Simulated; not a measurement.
# Ionic part of the dielectric constant of Si3Cl2, mode by mode

These are results of DFT PBE, scalar-relativistic, plane waves, PAW, not measurements. Settings: 420 eV plane-wave cutoff, Γ-centred 6×6×6 mesh, fixed occupations. No spin polarisation. Phonons by linear response, acoustic sum rule imposed.

Space group P-42_1m (No. 113), tetragonal, a = 5.953 Å, c = 5.573 Å. Si on a site of symmetry -4 is surrounded by 4 Si at 2.50 Å; around Si on a site of symmetry m lie 1 Cl at 2.13 Å and 3 Si at 2.47–2.50 Å; Cl is surrounded by 1 Si at 2.13 Å.

It was reached by relaxing an invented guess, and it needn't be the stable form of this composition. The run warned that its linear response isn't converged on this k mesh, so dielectric tensors, Born charges and infrared intensities are rough, and the frequencies may be too.

The primitive cell has V = 197.48 Å³ and ε∞,zz = 8.771. Each polar mode adds Δε = (4.92064×10⁷/V)·S/ν² along z, with S its oscillator strength in e²/amu, ν in cm⁻¹ and V in Å³.

Question: From these modes, find each Δε and ε0,zz.
```json
{"ν (cm⁻¹)": "257.65", "S_zz (e²/amu)": "0.157"}
{"ν (cm⁻¹)": "275.51", "S_zz (e²/amu)": "0.4229"}
{"ν (cm⁻¹)": "408.59", "S_zz (e²/amu)": "0.08723"}
{"ν (cm⁻¹)": "450.13", "S_zz (e²/amu)": "1.198"}
```

Answer:
| ν (cm⁻¹) | Δε |
| --- | --- |
| 257.65 | 0.59 |
| 275.51 | 1.39 |
| 408.59 | 0.13 |
| 450.13 | 1.47 |

The sum is 3.58, so ε0,zz = 12.35; the run's tensor has 12.35.

Question: Where do the longitudinal modes lie for a wave vector along z?

Answer: At 260.73, 294.57, 410.25, 491.70 cm⁻¹. The Lyddane–Sachs–Teller product Π(ν_LO/ν_TO)² = 1.41 agrees with ε0/ε∞ = 1.41.

The PBE phonon run behind this took 2.2 min of wall time on 3 threads of AMD EPYC 9R45 (Zen 5), with a peak memory of 3.3 GiB. Launch command: `dft run input.yaml --threads 3 --pin off --max-ram 7680MiB --backend cpu --events-out ev --progress --plain --runs-dir out`. The host was shared, so the time is rough. The program was a development build.
